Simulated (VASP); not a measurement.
Wanted: the native input for a VASP 6.6.1 run.

```yaml
Task: relaxation of the atoms
Functional: r2SCAN
Potentials_or_basis: VASP PAW PBE potentials, release 64 (C, Si, H)
Cutoff: 450 eV
k_mesh: 8 × 8 × 1
Occupations: gaussian, width 0.05 eV
Spin: no spin polarisation
Further_INCAR_settings: ALGO = Normal; EDIFF = 1e-06; IBRION = 2; EDIFFG = -0.01; NSW = 40
```

The structure of Si2HC2 lies in POSCAR:

```
Si2HC2
1.0
    3.0800000000      0.0000000000      0.0000000000
   -1.5400000000      2.6673582437      0.0000000000
    0.0000000000      0.0000000000     23.7900000000
C Si H
4 4 2
Direct
    0.0000000000      0.0000000000      0.3194619588
    0.3333333333      0.6666666667      0.4253888188
    0.6666666667      0.3333333333      0.5313156789
    0.3333333333      0.6666666667      0.6372425389
    0.3333333333      0.6666666667      0.3459436738
    0.6666666667      0.3333333333      0.4518705338
    0.3333333333      0.6666666667      0.5577973939
    0.0000000000      0.0000000000      0.6637242539
    0.0000000000      0.0000000000      0.7267759563
    0.0000000000      0.0000000000      0.2732240437
```

One way to write it, as run:

INCAR

```
ALGO = Normal
EDIFF = 1E-6
EDIFFG = -0.01
ENCUT = 450
IBRION = 2
ISIF = 2
ISMEAR = 0
LASPH = True
LCHARG = False
LMIXTAU = True
LREAL = False
LWAVE = False
METAGGA = R2SCAN
NELM = 100
NSW = 40
PREC = Accurate
SIGMA = 0.05
```

KPOINTS

```
k-points
0
Gamma
  8 8 1
```

Potentials or basis: VASP PAW PBE potentials, release 64 (C, Si, H).

The run is started by

```sh
$ cat potpaw_PBE.64/C/POTCAR potpaw_PBE.64/Si/POTCAR potpaw_PBE.64/H/POTCAR > POTCAR
$ mpirun -np 1 vasp_std > vasp.out
```

It gave:

```json
{
  "Energy gained by relaxing": "2.3 meV/atom",
  "Ionic steps": "19",
  "Largest force after relaxing": "0.004 eV/Å",
  "Band gap on the k mesh": "2.94 eV, indirect (least direct gap 4.23 eV)"
}
```

Caveat: the PAW data sets were made with another functional, which shifts forces and pressure a little.

It took 36 min on 1 thread of Intel(R) Xeon(R) Platinum 8259CL CPU @ 2.50GHz (Skylake/Cascade Lake), with other jobs on the host, peak memory 0.36 GiB.
